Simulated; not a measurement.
The calculation used DFT PBE, scalar-relativistic, plane waves, PAW. All cells share a 420 eV cutoff and Γ-centred k meshes spaced about 0.3 Å⁻¹ or finer (0.25 for metals, 2π included). No spin polarisation.

All energies are static (0 K, no zero-point motion).

Two forms of La₆YO were relaxed alike.

A.

```
La Y O
1.0
     1.86531    1.07693   21.48623
    -1.86531    1.07693   21.48623
     0.00000   -2.15387   21.48623
La Y O
6 1 1
Direct
  0.28731 0.28731 0.28731
  0.57412 0.57412 0.57412
  0.71269 0.71269 0.71269
  0.42588 0.42588 0.42588
  0.85509 0.85509 0.85509
  0.14491 0.14491 0.14491
  0.00000 0.00000 0.00000
  0.50000 0.50000 0.50000
```

B.

```
La Y O
1.0
     4.97981    2.87510    3.03378
    -4.97981    2.87510    3.03378
     0.00000   -5.75019    3.03378
La Y O
6 1 1
Direct
  0.56423 0.15452 0.29602
  0.15452 0.29602 0.56423
  0.70398 0.43577 0.84548
  0.84548 0.70398 0.43577
  0.43577 0.84548 0.70398
  0.29602 0.56423 0.15452
  0.00000 0.00000 0.00000
  0.50000 0.50000 0.50000
```

Problem. Which is lower in energy, and by how much?

Solution. B is lower, by 17 meV/atom. A has space group R-3m (No. 166), 32.4 Å³/atom and no gap on its mesh; B has space group R-3 (No. 148), 32.6 Å³/atom and no gap. In A, around La on its first site lie 3 Y at 3.67 Å and 9 La at 3.69–3.73 Å; Y has 6 La at 3.67 Å and 6 Y at 3.73 Å; O has 6 La at 2.57 Å; 2 more sites not described. In B, La has 1 O at 2.54 Å, 10 La at 3.59–3.90 Å and 2 Y at 3.71–3.87 Å; around Y lie 12 La at 3.71–3.87 Å; around O lie 6 La at 2.54 Å. Both come from trial cells of a structure search.

For metals, differences of a few meV/atom aren't resolved. A magnetic state wasn't ruled out in cells without spin, among them R-3m, R-3. Cells relaxed within their symmetry can be saddle points.

Wall-clock times, where recorded: PBE cell relaxation (2 runs, 8 atoms), 3.7 to 12 min each on one thread; PBE phonon run, 8.3 min on 3 threads. They ran on Intel Xeon Platinum 8375C (Ice Lake). Launch command of the longest: `dft run input.yaml --threads 1 --pin off --max-ram 2560MiB --backend cpu --events-out ev --progress --plain --runs-dir out`. The times give a sense of scale, and aren't a controlled comparison. The hosts were shared with other jobs. The program was a development build.
